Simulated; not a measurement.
# 4 guesses for TiSi3W and where they end

These are results of an electronic-structure code, DFT PBE, scalar-relativistic, plane waves, PAW, not measurements. All cells share a 420 eV cutoff and Γ-centred k meshes spaced at most about 0.3 Å⁻¹ (about 0.25 or finer for metals, 2π included). Collinear spin in cells that started with moments and kept them past the coarse steps, no spin elsewhere.

Each guess was relaxed in cell and atoms at zero pressure, within the symmetry of its start. These are static total energies at zero pressure. Coordination counts Si atoms around Ti and W (those within 1.25 times the shortest such distance or 1.15 times the sum of covalent radii; the shortest distance is added where it is long for a bond).

| guess | made from | start group | V start (Å³/atom) | end group | V end (Å³/atom) | coordination at the end | gap on mesh (eV) | largest moment (μB) | E over the lowest end (meV/atom) |
| --- | --- | --- | --- | --- | --- | --- | --- | --- | --- |
| 1 | Y3AlC type | Pm-3m | 18.1 | Pm-3m (antiperovskite) | 20.9 | Ti 12 from 3.3 Å, W 6 | 0 | 1.8 | 85 |
| 2 | random cell | Pm-3m | 15.2 | Pm-3m (antiperovskite) | 18.3 | Ti 6, W 12 | 0 | - | 691 |
| 3 | random cell | P6/mmm | 18.3 | ? | ? | ? | ? | ? | ? |
| 4 | random cell | P-62m | 16.2 | P6/mmm | 22.1 | Ti 12 from 3.6 Å, W 6 | 0 | 1.3 | 0 |

Guess 3 as it starts:

```cif
data_structure
_symmetry_space_group_name_H-M 'P6/mmm'
_symmetry_Int_Tables_number 191
_cell_length_a 3.6444
_cell_length_b 3.6444
_cell_length_c 7.9650
_cell_angle_alpha 90.000
_cell_angle_beta 90.000
_cell_angle_gamma 120.000
_cell_volume 91.62
loop_
_atom_site_label
_atom_site_type_symbol
_atom_site_symmetry_multiplicity
_atom_site_Wyckoff_symbol
_atom_site_fract_x
_atom_site_fract_y
_atom_site_fract_z
_atom_site_occupancy
Ti1 Ti 1 b 0.00000 0.00000 0.50000 1
Si1 Si 3 g 0.50000 0.00000 0.50000 1
W1 W 1 a 0.00000 0.00000 0.00000 1
```

Problem. Fill in the missing row: what does this guess relax into, and where does it rank?

Solution. It ends in space group P6/mmm (No. 191), with a = 4.967 Å, c = 4.668 Å, 19.9 Å³/atom and no gap, without spin. It lies 0.40 eV/atom over the lowest end, above guess 1 and below guess 2. Counting Si atoms around Ti and W, this end has Ti 6, W 12 from 3.4 Å and the lowest (guess 4) has Ti 12 from 3.6 Å, W 6. This end and the lowest (guess 4) both hold Si–Si nets.

```cif
data_structure
_symmetry_space_group_name_H-M 'P6/mmm'
_symmetry_Int_Tables_number 191
_cell_length_a 4.9667
_cell_length_b 4.9667
_cell_length_c 4.6685
_cell_angle_alpha 90.000
_cell_angle_beta 90.000
_cell_angle_gamma 120.000
_cell_volume 99.73
loop_
_atom_site_label
_atom_site_type_symbol
_atom_site_symmetry_multiplicity
_atom_site_Wyckoff_symbol
_atom_site_fract_x
_atom_site_fract_y
_atom_site_fract_z
_atom_site_occupancy
Ti1 Ti 1 b 0.00000 0.00000 0.50000 1
Si1 Si 3 g 0.50000 0.00000 0.50000 1
W1 W 1 a 0.00000 0.00000 0.00000 1
```

Energies over the elements count from the elements' standard structures at the same level, with no fitted energy shifts.

Problem. Is the lowest end bound against the elements?

Solution. No: its formation energy is +0.72 eV/atom. The separate elements lie lower, so it is unstable against them.

Spin–orbit coupling, which can matter for W, is left out. Another magnetic order may lie lower. Cells relaxed within their symmetry can be saddle points. A lower structure may well exist outside this small set. Some candidate types were left out of the draw beforehand, so a known form may be missing.

Cost: 4 of the runs behind this (PBE cell relaxation; inputs of 5 atoms) needed 21 s to 4 min of wall time each, on one thread of Arm Neoverse V1. Launch command: `dft run input.yaml --threads 1 --pin off --max-ram 2560MiB --backend cpu --events-out ev --progress --plain --runs-dir out`. The hosts were shared with other jobs. The program was a development build.
